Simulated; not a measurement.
Computed with DFT PBE, scalar-relativistic, plane waves, PAW. All cells share a 420 eV cutoff and Γ-centred k meshes spaced about 0.3 Å⁻¹ or finer (0.25 for metals, 2π included). No spin polarisation in the final relaxations.

Temperature and zero-point effects are left out. All come from trial cells, and lower structures may exist.

Problem. Order these relaxed structures of Ga2S by energy, lowest first, with the energy over the lowest of them.
A.

```
Ga S
1.0
     2.19434   -3.01310    0.00000
     2.19434    3.01310    0.00000
     0.00000    0.00000    4.76209
Ga S
2 1
Direct
  0.00000 0.50000 0.35222
  0.50000 0.00000 0.64778
  0.00000 0.00000 0.00000
```

B.

```
Ga S
1.0
     3.42727   -4.27959    0.00000
     3.42727    4.27959    0.00000
     0.00000    0.00000    4.87689
Ga S
4 2
Cartesian
  3.4273 -0.8840 3.3448
  3.4273 -3.3956 3.3448
  3.4273 0.8840 1.5321
  3.4273 3.3956 1.5321
  1.7136 0.0000 0.0000
  5.1409 0.0000 0.0000
```

Solution. B (0 meV/atom), A (67 meV/atom). Forms: B Cmme; A C222. Counting S atoms around Ga (those within 1.25 times the shortest such distance or 1.15 times the sum of covalent radii, 1.27 where that leaves under three): B has Ga 2; A has Ga 2.

With atoms moved at random, Cmme and C222 came back. Some structure types and database cells were kept out of the candidates from the start, so a known form may be missing.

Run times: 4 of the runs behind this (PBE cell relaxation; inputs of 3 to 6 atoms) needed 9.3 s to 2 min of wall time each, on one thread of Intel Xeon 6975P-C (Granite Rapids). Launch command: `dft run input.yaml --threads 1 --pin off --max-ram 2560MiB --backend cpu --events-out ev --progress --plain --runs-dir out`. The hosts were shared, so the times are rough. The program was a development build.
